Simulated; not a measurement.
## C started on an O site in monoclinic HfO2, 96 atoms, charge 0 (first site at 0.464, 0.419, 0.580 in fractions of the cell)

All numbers come from an electronic-structure code (PAW, plane waves, no spin–orbit coupling) at the single k point (¼, ¼, ¼) without its symmetry partners. The atoms were relaxed with PBEsol in a fixed cell; other functionals are single points on those atoms unless said otherwise. The valence top and gap of the host come from its small cell on a dense mesh, with the band extrema sought between the mesh points, lined up by the mean potential, PBEsol gap 3.97 eV, HSE06 gap 5.67 eV.

Cell: a = 10.192 Å, b = 10.353 Å, c = 10.541 Å, α = 90.00°, β = 99.61°, γ = 90.00°.

Nearest atoms after relaxation, from the placed atom (for vacancies from the middle of the vacant sites): Hf at 2.15 Å, Hf at 2.15 Å, Hf at 2.31 Å, O at 2.57 Å, O at 2.68 Å, O at 2.71 Å, O at 2.73 Å, O at 2.84 Å.

Chemical potentials μ are those of reference phases of the elements at zero temperature by the same functional (the usual solids, diamond for C, grey Sn, and the molecules H2, N2, O2, F2, Cl2, Br2 and S8).

```tsv
functional	E(defect) − E(host) − Σ nμ + q·E_VBM (eV)	monopole (eV)	alignment (eV)	formation energy at E_F = VBM (eV)	moment (μB)	wall time, shared host
PBEsol	9.76	0.00	0.00	9.76	0 (no spin)	8.2 s on NVIDIA GB200 (relaxation)
HSE06	9.95	0.00	0.00	9.95	0 (no spin)	53 s on NVIDIA GB200
```

HSE06 one-electron levels near the gap (the ten most localised at most), from the host's valence top:

| level (eV) | spin | filling | atoms sharing it | element of the atom with most weight |
| --- | --- | --- | --- | --- |
| -0.18 | both | 2.00 | 16.8 | O |
| -0.11 | both | 2.00 | 20.3 | O |
| 1.01 | both | 2.00 | 3.1 | C |
| 1.68 | both | 2.00 | 2.8 | C |
| 3.45 | both | 0.00 | 2.9 | C |
| 5.92 | both | 0.00 | 65.0 | spread |

The runs had no spin polarisation though PBEsol leaves holes or close levels at the Fermi level; a state of higher spin may be lower.

All elements are taken at their own reference at once; growth conditions shift these energies, within the limits that competing phases set.

One k point and a cell of this size can leave errors of several tenths of an eV in such numbers.
